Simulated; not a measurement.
## AlCl: the effect of exact exchange

Crystal: AlCl.

```
CELL_PARAMETERS angstrom
0.00000 2.84863 2.84863
2.84863 0.00000 2.84863
2.84863 2.84863 0.00000
ATOMIC_POSITIONS crystal
Al 0.50000 0.50000 0.50000
Cl 0.00000 0.00000 0.00000
```

The cell was built by a generator and needn't be a form met in nature.

Alike in all runs:

```yaml
Program: an electronic-structure code
Task: single point
Functional: HSE06 form with a typed share of exact exchange
Potentials_or_basis: built-in PAW
Cutoff: "420 eV (not typed: the program's choice for these potentials)"
k_mesh: 4 × 4 × 4
Occupations: fermi-dirac, width 0.05 eV
Spin: no spin polarisation
```

Problem. One run gave: pressure 5.4 GPa. Which exact exchange did it use?
A. 0.3
B. 0.15
C. 0.5
D. 0.2
E. 0.05

Solution. A.

```tsv
exact exchange	pressure (GPa)
0.05	4.5
0.1	4.5
0.15	4.5
0.2	4.6
0.25	4.8
0.3	5.4
0.4	7.6
0.5	7.8
```

Caveats: all runs use coarse meshes; the PAW data sets come from PBE, with cores solved anew for the run's functional, which leaves a small shift of forces and pressure; the thresholds are loose for stress.

Timing: 8 timed runs behind this (inputs of 2 atoms) took 2.1 to 2.5 s of wall time each (median 2.4 s), on 2 threads of AMD EPYC 9R45 (Zen 5). The hosts were shared, so the times are rough. The program was a development build.
